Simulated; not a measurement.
**EuVO4: reading a single point**

```
V O Eu
1.0
    -3.57309    3.53697    3.20242
     3.58789   -3.54024    3.22291
     3.63961    3.60676   -3.20613
V O Eu
2 8 2
Direct
  0.49802 0.50194 0.00273
  0.24210 0.75003 0.50135
  0.54157 0.33802 0.19659
  0.09799 0.40430 0.30049
  0.15228 0.34124 0.80770
  0.09176 0.78761 0.68844
  0.20551 0.89011 0.30388
  0.63952 0.45972 0.81086
  0.58697 0.89604 0.68450
  0.65751 0.83925 0.17793
  0.00539 0.00486 0.00609
  0.74168 0.25101 0.48908
```

Single point with r2SCAN, no spin polarisation. Cutoff 500 eV, PAW datasets, 4×4×4 (shifted by 0.5, 0, 0 steps) k mesh, cold filling (width 0.034 eV).

(1) Give the Bader charges.

(2) Is the cell too large or too small?

(3) What is the band gap?

(4) What do density and ELF say about some of the short contacts?

Origin: a strained cell with displaced atoms, so it need not be a known compound. Caveats: no spin polarisation, so a magnetic state may lie lower; open f shell without moments; an odd or shifted mesh can miss the band edges, so this level's true gap may be smaller; atoms or cell far from equilibrium.

Answers

(1) Bader charges in e: Eu +2.18, V +2.27, O -1.16 to -1.07. In the mean V gives up most and O takes most.

(2) The pressure is 3.1 GPa (compression positive), so with the atoms held at these fractions the cell would first expand; the forces are large, so a full relaxation may end otherwise. The principal stresses 1.5, 3.2, 4.6 GPa differ, so its shape would change too.

(3) The gap on the k mesh is 1.43 eV; the mesh may miss the band edges, so the true gap of this level can be smaller.

(4) V–O at 1.65 Å: least valence density 1.62 e/Å³ and ELF 0.37 there. Eu–O at 2.15 Å: least valence density 0.64 e/Å³ and ELF 0.20 there. Both are smooth PAW fields, read partly inside the augmentation spheres.

Timing: the run behind this (12 atoms in its input) took 5.6 min (wall time) on one thread (processor not recorded). The program was a development build.
